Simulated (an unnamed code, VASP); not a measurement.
# SnS: VASP beside the unnamed code

File POSCAR:

```
SnS
1.0
    3.6631762100      0.0000000000      0.0000000000
    0.0000000000      3.6631762100      0.0000000000
    0.0000000000      0.0000000000      3.6631762100
Sn S
1 1
Direct
    0.0000000000      0.0000000000      0.0000000000
    0.5000000000      0.5000000000      0.5000000000
```

File INCAR.step1:

```
SYSTEM = SnS
PREC = Accurate
ENCUT = 600
EDIFF = 1E-5
ISMEAR = -1
SIGMA = 0.05
LREAL = .FALSE.
LASPH = .TRUE.
NELM = 100
ALGO = Normal
LWAVE = .TRUE.
LCHARG = .FALSE.
GGA = PE
```

INCAR.step2

```
SYSTEM = SnS
PREC = Accurate
ENCUT = 600
EDIFF = 1E-6
ISMEAR = -1
SIGMA = 0.05
LREAL = .FALSE.
LASPH = .TRUE.
NELM = 100
ALGO = Normal
ISIF = 3
LWAVE = .FALSE.
LCHARG = .FALSE.
GGA = PS
LHFCALC = .TRUE.
AEXX = 0.25
PRECFOCK = Fast
IBRION = 2
NSW = 40
EDIFFG = -0.01
ISTART = 1
```

The input KPOINTS:

```
regular mesh
0
G
  4 4 4
  0 0 0
```

File input.yaml:

```yaml
crystal:
  lattice:
    - [3.66317621, 0.0, 0.0]
    - [0.0, 3.66317621, 0.0]
    - [0.0, 0.0, 3.66317621]
  atoms:
    - { symbol: Sn, position: [0.0, 0.0, 0.0] }
    - { symbol: S, position: [0.5, 0.5, 0.5] }
hamiltonian:
  xc: { exchange: pbesol, correlation: pbesol, exx: { coeff: 0.25 } }
  pseudopotentials: { kind: paw }
kpoints:
  mp_grid: { grid: [4, 4, 4] }
scf:
  occupations: { method: fermi_dirac, width: 0.05 }
output:
  forces: true
  stress: true
  eigenvalues: true
  write_density: true
  write_potential: true
  elf: true
  volumetric_format: npy
relax:
  f_tol: 0.01
  max_steps: 40
  cell: { stress_tol: 0.05 }
```

The cell was built by a generator and needn't be a form met in nature.

Alike in both runs: task relaxation of cell and atoms; functional PBEsol0; k mesh 4 × 4 × 4; occupations fermi-dirac, width 0.05 eV; no spin polarisation.

```csv
,VASP,unnamed code
version,VASP 6.6.1,unnamed code
potentials or method,"VASP PAW PBE potentials, release 64 (Sn_d, S)",unnamed-code PAW
plane-wave cutoff (eV),600,420
valence electrons in the cell,20,20
```

The unnamed code gave:

- gap on the k mesh at the Fermi level, each at its own relaxed structure (eV): none
- relaxed volume (Å³/atom): 21.25
- relaxed cell length with the largest relative difference (Å): 3.490
- energy change over the relaxation (meV/atom): -96

Which values does VASP return?

gap on the k mesh at the Fermi level, each at its own relaxed structure (eV): none; relaxed volume (Å³/atom): 21.19; relaxed cell length with the largest relative difference (Å): 3.486; energy change over the relaxation (meV/atom): -100.

A gap of «none» marks a metal or a gap that the smearing closes.

Caveats: the k mesh is coarse (spacing up to 0.43 Å⁻¹), so the values aren't converged, least of all with exact exchange; the PAW data sets were made with another functional, which shifts forces and pressure a little (VASP); the plane-wave basis is chosen anew once the cell has moved, so the energies of steps on either side of that aren't comparable (unnamed code); the PAW data sets come from PBE, with cores solved anew for the run's functional, which leaves a small shift of forces and pressure (unnamed code).

Run times:

|  | VASP | unnamed code |
| --- | --- | --- |
| wall time | not given | 36 s |
| run on | 1 core | 2 threads |
| processor | Intel Xeon 6975P-C (Granite Rapids) | AMD EPYC 7R13 (Zen 3) |
| GPUs | none | 1 NVIDIA H100 GPU |
| launch command | `mpirun -np 1 vasp_std > vasp.out` | not recorded |

Each run was timed once on a shared host, so it is rough. The unnamed code's time covers its whole relaxation, of 5 steps. The unnamed code was a development build.
